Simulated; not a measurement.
Relaxing an invented HfH3Cl structure

All numbers below come from DFT PBE, scalar-relativistic, plane waves, PAW. Cutoff 420 eV, Gaussian smearing, Γ-centred meshes. Cell and atoms relax first on a coarse mesh, the cell is then made exact in the group found at 0.06 to 0.08 Å, and last on a converged mesh; the steps can't lower the symmetry of their start. No spin polarisation.

The cell of HfH3Cl is invented: species swapped into a database cell of TiPbO3 (P4mm, No. 99), with Hf on the Ti sites, Cl on the Pb sites and H on the O sites. Lengths were set from tabulated atomic sizes, so they are only a guess.

Space group P4mm (No. 99). a = 3.865 Å, b = 3.865 Å, c = 4.270 Å, α = 90.00°, β = 90.00°, γ = 90.00°
```
atom  site  symmetry       x       y       z
  Hf    1b       4mm  0.5000  0.5000  0.5825
   H    2c      2mm. 0.0000  0.5000  0.4942
   H    1b       4mm  0.5000  0.5000  0.9958
  Cl    1a       4mm  0.0000  0.0000  0.1236
```

The zero of energy is the elements' standard structures at the same level (Cl₂, H₂ as molecules); no fitted shifts are applied.

**Question.** Describe the relaxed structure.

**Answer.** The symmetry stays P4mm (No. 99). The volume per atom shrinks by 18.7 %, from 12.8 to 10.4 Å³. The shortest distance goes from 1.76 Å (Hf–H) to 1.95 Å (Hf–H). The end is written in a standard setting, so origin, axes and order of atoms can differ from the start's. Conventional cell: a = 3.503 Å, c = 4.224 Å. Hf is surrounded by 5 H at 1.95–2.03 Å, 1 H at 2.20 Å and 4 Cl at 2.75 Å; around H on a site of symmetry 2mm lie 2 Hf at 1.95 Å, 2 H at 2.10 Å, 4 H at 2.48 Å and 4 Cl at 2.71–2.78 Å; H on a site of symmetry 4mm is surrounded by 1 Hf at 2.03 Å, 4 H at 2.10 Å, 1 Hf at 2.20 Å and 4 Cl at 2.67 Å; around Cl lie 12 H at 2.67–2.78 Å and 4 Hf at 2.75 Å.

```cif
data_structure
_symmetry_space_group_name_H-M 'P 1'
_symmetry_Int_Tables_number 1
_cell_length_a 3.5031
_cell_length_b 3.5031
_cell_length_c 4.2243
_cell_angle_alpha 90.000
_cell_angle_beta 90.000
_cell_angle_gamma 90.000
_cell_volume 51.84
loop_
_atom_site_label
_atom_site_type_symbol
_atom_site_fract_x
_atom_site_fract_y
_atom_site_fract_z
_atom_site_occupancy
Hf1 Hf 0.50000 0.50000 0.65932 1
H1 H 0.00000 0.50000 0.45432 1
H2 H 0.50000 0.00000 0.45432 1
H3 H 0.50000 0.50000 0.17943 1
Cl1 Cl 0.00000 0.00000 0.94281 1
```

**Question.** Give its energy and gap.

**Answer.**

| Quantity | Value |
| --- | --- |
| Energy over the elements | −0.469 eV/atom |
| Gap on the 8×8×6 mesh of the 5-atom cell | 1.18 eV |

The last run used Gaussian smearing of 0.02 eV. Spin–orbit coupling, which can matter for Hf, is left out. Kohn–Sham gaps at this level usually fall short of measured ones. With hydrogen, zero-point motion can shift formation energies by some tens of meV/atom. A later test with randomly moved atoms led to a structure 15 meV/atom lower, so this end is a saddle point or a shallow minimum. Another cell of the same search, in P1, lies 79 meV/atom lower, so this cell isn't the stable form at this level.

Timing: 3 of the runs behind this (PBE cell relaxation; inputs of 5 to 10 atoms) took 13 s to 15 min of wall time each, on one thread of Intel Xeon 6975P-C (Granite Rapids). Launch command: `dft run input.yaml --threads 1 --pin off --max-ram 2560MiB --backend cpu --events-out ev --progress --plain --runs-dir out`. The hosts were shared, so the times are rough. The program was a development build.
